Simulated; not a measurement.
## Al started in the widest void in α-quartz SiO2, 73 atoms, charge +2

All numbers come from an electronic-structure code (PAW, plane waves, no spin–orbit coupling) at the single k point (¼, ¼, ¼) without its symmetry partners. The atoms were relaxed with PBEsol in a fixed cell; other functionals are single points on those atoms unless said otherwise. The valence top and gap of the host come from its small cell on a dense mesh, with the band extrema sought between the mesh points, lined up by the mean potential, PBEsol gap 5.72 eV, HSE06 gap 7.67 eV, r²SCAN gap 6.49 eV. The charge correction uses an assumed dielectric constant of 4.5.

Cell: a = 9.902 Å, b = 9.902 Å, c = 10.886 Å, α = 90.00°, β = 90.00°, γ = 120.00°.

Nearest atoms after relaxation, from the placed atom (for vacancies from the middle of the vacant sites): O at 1.95 Å, O at 1.97 Å, O at 1.98 Å, O at 2.07 Å, O at 2.64 Å, Si at 2.72 Å, Si at 2.73 Å, Si at 2.99 Å.

Chemical potentials μ are those of reference phases of the elements at zero temperature by the same functional (the usual solids, diamond for C, grey Sn, and the molecules H2, N2, O2, F2, Cl2, Br2 and S8).

```
functional  E(defect) − E(host) − Σ nμ + q·E_VBM (eV)  monopole (eV)  alignment (eV)  formation energy at E_F = VBM (eV)  moment (μB)             wall time, shared host
    PBEsol                                      -4.24           1.86            0.07                               -2.31          1.0  12 s on NVIDIA GB200 (relaxation)
```

Estimate the formation energy and moment that HSE06 gives on these atoms.

-4.44 eV at E_F = VBM (-6.38 eV before the monopole term 1.86 eV and the alignment 0.08 eV), moment 1.0 μB. r²SCAN gives -2.89 eV.

HSE06 one-electron levels near the gap (the ten most localised at most), from the host's valence top, not corrected for the charge's images:

```
level (eV)  spin  filling  atoms sharing it  element of the atom with most weight
     -0.01    up     1.00              27.1                                spread
      0.18    up     1.00              23.9                                spread
      0.18  down     1.00              24.5                                spread
      0.21  down     1.00              26.4                                spread
      0.23    up     1.00              20.0                                     O
      0.23  down     1.00              20.5                                     O
      0.28    up     1.00              14.6                                     O
      0.29  down     1.00              14.5                                     O
      4.48    up     1.00               3.3                                    Al
      6.93  down     0.00               5.0                                    Al
```

r²SCAN one-electron levels near the gap (the ten most localised at most), from the host's valence top, not corrected for the charge's images:

| level (eV) | spin | filling | atoms sharing it | element of the atom with most weight |
| --- | --- | --- | --- | --- |
| 0.19 | up | 1.00 | 23.9 | spread |
| 0.19 | down | 1.00 | 24.3 | spread |
| 0.21 | up | 1.00 | 25.7 | spread |
| 0.22 | down | 1.00 | 25.1 | spread |
| 0.24 | up | 1.00 | 19.4 | O |
| 0.24 | down | 1.00 | 19.7 | O |
| 0.29 | up | 1.00 | 14.1 | O |
| 0.30 | down | 1.00 | 13.9 | O |
| 4.01 | up | 1.00 | 3.4 | Al |
| 5.93 | down | 0.00 | 5.6 | Al |

All elements are taken at their own reference at once; growth conditions shift these energies, within the limits that competing phases set.

One k point and a cell of this size can leave errors of several tenths of an eV in such numbers.

The interstitial is best read as Al²⁺ with one electron left in an Al 3s-derived orbital, not as a closed-shell Al³⁺ ion. The moment of 1.0 μB fits this, as does the filled spin-up level at 4.48 eV in HSE06, near mid-gap, with its empty spin-down partner high in the gap. Repulsion from the surrounding oxygen lone pairs pushes the 3s-derived state far above the O 2p valence band, and exchange splits its two spin channels. The retained electron probably also explains why even the shortest Al–O contacts, from 1.95 Å, are long for Al³⁺ in an oxide. The filled levels just above the valence top are spread over many atoms and give no evidence of a hole trapped on oxygen.

The negative formation energies reflect aluminium's strong affinity for oxygen and the release of two electrons to a low-lying Fermi level; they weaken as that level rises. With an electron still held so far above the valence band, Al³⁺ may well be preferred in that limit, but only a calculation of that charge state could settle it.
